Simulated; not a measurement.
Computed with DFT PBE, scalar-relativistic, plane waves, PAW. All cells share a 420 eV cutoff and Γ-centred k meshes spaced about 0.3 Å⁻¹ or finer (0.25 for metals, 2π included). No spin polarisation in the final relaxations.

Temperature and zero-point effects are left out. All come from trial cells, and lower structures may exist.

Problem. Order these relaxed structures of Ti4C3 by energy, lowest first, with the energy over the lowest of them.
1.

```
CELL_PARAMETERS angstrom
-2.15558 2.15558 4.34854
2.15558 -2.15558 4.34854
2.15558 2.15558 -4.34854
ATOMIC_POSITIONS crystal
Ti 0.00000 0.50000 0.50000
Ti 0.76311 0.76311 0.00000
Ti 0.23689 0.23689 0.00000
Ti 0.50000 0.00000 0.50000
C 0.25000 0.75000 0.50000
C 0.75000 0.25000 0.50000
C 0.00000 0.00000 0.00000
```

2.

```
CELL_PARAMETERS angstrom
5.59328 -1.55082 0.00000
5.59328 1.55082 0.00000
-2.42433 0.00000 4.67369
ATOMIC_POSITIONS crystal
Ti 0.13159 0.13159 0.45965
Ti 0.86841 0.86841 0.54035
Ti 0.37136 0.37136 0.02525
Ti 0.62864 0.62864 0.97475
C 0.26212 0.26212 0.26625
C 0.73788 0.73788 0.73375
C 0.00000 0.00000 0.00000
```

3.

```
CELL_PARAMETERS angstrom
4.31017 0.00000 0.00000
0.00000 4.31017 0.00000
0.00000 0.00000 4.31017
ATOMIC_POSITIONS crystal
Ti 0.50000 0.50000 0.50000
Ti 0.00000 0.50000 0.00000
Ti 0.00000 0.00000 0.50000
Ti 0.50000 0.00000 0.00000
C 0.50000 0.00000 0.50000
C 0.50000 0.50000 0.00000
C 0.00000 0.50000 0.50000
```

4.

```
CELL_PARAMETERS angstrom
1.54731 0.89334 9.77834
-1.54731 0.89334 9.77834
0.00000 -1.78668 9.77834
ATOMIC_POSITIONS crystal
Ti 0.12220 0.12220 0.12220
Ti 0.62605 0.62605 0.62605
Ti 0.87780 0.87780 0.87780
Ti 0.37395 0.37395 0.37395
C 0.75323 0.75323 0.75323
C 0.00000 0.00000 0.00000
C 0.24677 0.24677 0.24677
```

Solution. 4 (0 meV/atom), 1 (12 meV/atom), 2 (38 meV/atom), 3 (57 meV/atom). Forms: 4 R-3m; 1 I4/mmm; 2 C2/m; 3 Pm-3m. Counting C atoms around Ti (those within 1.25 times the shortest such distance or 1.15 times the sum of covalent radii, 1.27 where that leaves under three; a slash parts the counts of unlike sites): cell 4 has Ti 3/6; cell 1 has Ti 4/5; cell 2 has Ti 4/5; cell 3 has Ti 4/6.

For metals, differences of a few meV/atom aren't resolved. With atoms moved at random, R-3m and I4/mmm came back. Without a clear test, and held by symmetry: C2/m and Pm-3m. Some types were kept out of the candidates beforehand, so the set may lack a known form.

Time and hardware: 8 of the runs behind this (PBE cell relaxation; inputs of 7 atoms) took 8.5 to 99 s of wall time each (median 20 s), on one thread of AMD EPYC 9R45 (Zen 5). Launch command: `dft run input.yaml --threads 1 --pin off --max-ram 2560MiB --backend cpu --events-out ev --progress --plain --runs-dir out`. The hosts were shared, so the times are rough. The program was a development build.
